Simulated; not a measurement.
Level of theory: DFT PBE, scalar-relativistic, plane waves, PAW, and for the lanthanide a 4f-in-core norm-conserving potential. All cells share a 770 eV cutoff and Γ-centred k meshes spaced at most about 0.3 Å⁻¹ (about 0.25 or finer for metals, 2π included). No spin polarisation.

Temperature and zero-point effects are left out.

Compare these two cells of Er3Se, each relaxed at this level.

A.

```yaml
crystal:
  lattice:
    - [5.95634, 0.00000, 0.00000]
    - [0.00000, 5.95634, 0.00000]
    - [0.00000, 0.00000, 5.95634]
  atoms:
    - { symbol: Er, position: [0.25000, 0.00000, 0.50000] }
    - { symbol: Er, position: [0.50000, 0.75000, 0.00000] }
    - { symbol: Er, position: [0.75000, 0.00000, 0.50000] }
    - { symbol: Er, position: [0.50000, 0.25000, 0.00000] }
    - { symbol: Er, position: [0.00000, 0.50000, 0.75000] }
    - { symbol: Er, position: [0.00000, 0.50000, 0.25000] }
    - { symbol: Se, position: [0.00000, 0.00000, 0.00000] }
    - { symbol: Se, position: [0.50000, 0.50000, 0.50000] }
```

B.

```yaml
crystal:
  lattice:
    - [3.55492, 0.00000, 0.00000]
    - [0.00000, 3.55492, 0.00000]
    - [0.00000, 0.00000, 8.38343]
  atoms:
    - { symbol: Er, position: [0.50000, 0.50000, 0.78914] }
    - { symbol: Er, position: [0.00000, 0.00000, 0.50000] }
    - { symbol: Er, position: [0.50000, 0.50000, 0.21086] }
    - { symbol: Se, position: [0.00000, 0.00000, 0.00000] }
```

Question: Which form is favoured at zero pressure, and by what margin per atom?

Answer: B is lower, by 0.30 eV/atom. A has space group Pm-3n (No. 223), 26.4 Å³/atom and no gap on its mesh; B has space group P4/mmm (No. 123), 26.5 Å³/atom and no gap. Counting Er atoms around Se (those within 1.25 times the shortest such distance or 1.15 times the sum of covalent radii, 1.27 where that leaves under three), A has Se 12 and B has Se 8. Both come from invented guesses.

In P4/mmm an odd number of valence electrons (the lanthanide is held trivalent, its 4f shell in the core) allows no gap without spin; another valence of the lanthanide, a larger cell or a magnetic state could open one. Cells relaxed within their symmetry can be saddle points.

The lanthanide is trivalent by construction, without f bands, f moments or other valences.
